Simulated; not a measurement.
# Relaxing LuAg in the CsCl type

First guess:

```
CELL_PARAMETERS angstrom
3.49170 0.00000 0.00000
0.00000 3.49170 0.00000
0.00000 0.00000 3.49170
ATOMIC_POSITIONS crystal
Ag 0.00000 0.00000 0.00000
Lu 0.50000 0.50000 0.50000
```

Computed with DFT, PBE, PAW with the program's default frozen-core files, scalar-relativistic.

Cell and atoms relax within the symmetry of the start on a 12×12×12 k mesh with 0.08 eV Fermi–Dirac smearing.

The start is built from a prototype, known or not as a phase of this compound; the cutoff is 420 eV.

Spin–orbit coupling is left out, though it moves levels of the heavy atoms by tenths of an eV or more.

Q: What is the pressure of the first guess?

A: 5.45 GPa.

Q: What does it relax to?

A: a = 3.567 Å, b = 3.567 Å, c = 3.567 Å, α = 90.00°, β = 90.00°, γ = 90.00° (conventional cell), 22.69 Å³ per atom:
```cif
data_structure
_symmetry_space_group_name_H-M 'Pm-3m'
_symmetry_Int_Tables_number 221
_cell_length_a 3.5669
_cell_length_b 3.5669
_cell_length_c 3.5669
_cell_angle_alpha 90.000
_cell_angle_beta 90.000
_cell_angle_gamma 90.000
_cell_volume 45.38
loop_
_atom_site_label
_atom_site_type_symbol
_atom_site_symmetry_multiplicity
_atom_site_Wyckoff_symbol
_atom_site_fract_x
_atom_site_fract_y
_atom_site_fract_z
_atom_site_occupancy
Ag1 Ag 1 a 0.00000 0.00000 0.00000 1
Lu1 Lu 1 b 0.50000 0.50000 0.50000 1
```

Q: How much energy does the relaxation release?

A: 22 meV/atom.

The run behind this (2 atoms in its input) took 70 s of wall time on one thread of Intel Xeon at 2.5 GHz (Skylake/Cascade Lake), with a peak memory of 0.41 GiB. The command was `dft run input.yaml --threads 1 --pin off --max-ram 2048MiB --backend cpu --events-out ev --progress --plain --runs-dir out`. The host was shared, and the program was a development build.
